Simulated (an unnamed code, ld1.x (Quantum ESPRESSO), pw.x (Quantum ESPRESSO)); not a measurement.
## From atom to crystal: PAW potential for lanthanum

ld1.x (Quantum ESPRESSO) 7.5 input, shortened:

```
&input
   title='La', zed=57., rel=1, dft='PBE', iswitch=3,
   config='[Xe] 4f0 5d1 6s1.5 6p0.5'
 /
 &inputp
   pseudotype=3, lpaw=.true., tm=.true., lloc=-2, rcloc=3.45,
   nlcc=.false.,
   which_augfun='BESSEL', rmatch_augfun=1.75
 /
8
5S  1  0   2.00   0.00  2.60  3.00  0.0
6S  2  0   1.50   0.00  2.60  3.00  0.0
5P  2  1   6.00   0.00  3.25  3.45  0.0
6P  3  1   0.50   0.00  3.25  3.45  0.0
5D  3  2   1.00   0.00  3.25  3.55  0.0
5D  3  2   0.00   0.05  3.25  3.55  0.0
4F  4  3   0.00   0.00  1.65  2.10  0.0
4F  4  3   0.00   2.10  1.65  2.10  0.0
 &test
   configts(1)='4f0 5s2 5p6 5d1 6s1.5 6p0.5'
 /
```

Atomic tests: cutoffs needed: 10 Ry and 15 Ry (the cutoffs (Ry, on a coarse ladder) from which the occupation-weighted sum of valence levels, in a spherical-Bessel basis at the reference potential, stays within 10 and 1 mRy of its value at 400 Ry) The cutoffs count occupied waves only; the empty 4f level needs 25 Ry at the loose tolerance.; ghost test: no extra level below or beside the all-electron valence levels (s, p, d, f tested) (spherical-Bessel basis up to 400 Ry, 20 bohr box); configuration tests: test run stopped at test 4 of 7 (negative rho).

Crystal test: diamond La in pw.x 7.5, no spin, 8³ k-points, Fermi–Dirac smearing 0.01 Ry, cutoffs 40/320 Ry. The reference is all-electron LAPW (unnamed code) with the same functional, mesh and smearing; V0 and B0 come from Birch–Murnaghan fits to the pressures at five volumes. Errors are pseudo minus all-electron; Δ is the rms difference of the E(V) curves that follow from these fits, minima aligned, over ±6 % about the mean V0. Mesh and smearing are coarse, so the numbers serve the comparison and aren't converged zero-temperature values; the lattice is a test structure that the element need not adopt.

```csv
V (Å³/atom),P all-electron (GPa),P pseudo (GPa)
35.737,2.39,8.89
36.678,1.07,6.50
37.618,-0.03,4.54
38.558,-0.94,2.92
39.499,-1.68,1.60
```

All-electron: a0 = 6.700 Å (V0 = 37.59 Å³/atom), B0 = 40.0 GPa.

Pseudopotential: mean pressure error (GPa): +4.73. The pressure does not cross zero within the volumes sampled, so no fit is given. The largest radius (3.55 bohr) exceeds half the bond length (2.74 bohr), so the spheres overlap, which is one possible source of error among others. This is a poor potential for the solid. Atomic configuration tests: test run stopped at test 4 of 7 (negative rho).

**Question.** At the middle volume, how do free energy and pressure move when the wave cutoff is lowered (ecutrho held at 320 Ry)?

**Answer.**

```
cutoff (Ry)  shift of F (meV/atom)  shift of P (GPa)
         18                 +340.6             -1.43
         24                  +50.0             -1.07
         32                   +1.2             -0.00
```

The run at the middle volume (29 k-points, 26 iterations) took about 2.8 min on one core of a shared host (Neoverse-V1, 32 threads, 247 GiB, load 23).
